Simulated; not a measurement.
The elements of this relaxed trial crystal are hidden behind letters.

```
lattice vectors (Å)
   2.6199   -4.7662    0.0000
   2.6199    4.7662    0.0000
   0.0000    0.0000    2.8404
fractional positions
X 0.5000 0.0000 0.5000
X 0.0000 0.5000 0.5000
X 0.0000 0.0000 0.0000
Z 0.6640 0.6640 0.5000
Z 0.3360 0.3360 0.5000
Z 0.4044 0.5956 0.0000
Z 0.5956 0.4044 0.0000
```

The calculation used DFT PBE, scalar-relativistic, plane waves, PAW. Settings of the last relaxation (7-atom cell): 420 eV, 8×8×14 k points, Gaussian smearing of 0.10 eV, no spin polarisation.

```
Space group                               : Cmmm (No. 65)
Conventional cell                         : a = 5.240 Å, b = 9.532 Å, c = 2.840 Å
Volume per atom                           : 10.13 Å³
Density                                   : 4.37 g/cm³
Energy over the elements                  : −0.28 eV/atom
Gap on the 8×8×14 mesh of the 7-atom cell : 0 eV (a metal)
```

Energies are uncorrected and count from the elements' standard states at the same level.

**Question.** X is a d-block element of period 4 and Z is a p-block element of period 2. Which elements are they?

**Answer.** X = Ti, Z = B, so the formula is Ti3B4. Density times volume gives a mean mass of 4.37 × 10.13/1.6605 = 26.7 u per atom, and this set has 26.7 u. Among the elements that the hints allow, noble gases aside, only these give it. Ti on a site of symmetry 2/m is surrounded by 6 B at 2.43 Å, 2 Ti at 2.62 Å and 2 Ti at 2.84 Å; Ti on a site of symmetry mmm has 4 B at 2.26 Å, 4 B at 2.77 Å and 2 Ti at 2.84 Å; around B on a site of symmetry 2mm lie 1 B at 1.72 Å, 4 B at 1.89 Å, 2 Ti at 2.26 Å and 2 Ti at 2.43 Å; 1 more site not described.

A structure relaxed within its symmetry needn't be a true minimum.

Wall time of the runs with 7 atoms in the input, where recorded: PBE single point (2 runs), 2.3 to 8.7 s each; PBE cell relaxation (2 runs), 43 to 45 s each. They ran on one thread of Intel Xeon 6975P-C (Granite Rapids). Launch command: `dft run input.yaml --threads 1 --pin off --max-ram 2560MiB --backend cpu --events-out ev --progress --plain --runs-dir out`. This isn't a like-for-like benchmark. The hosts were shared, so the times are rough. The program was a development build.
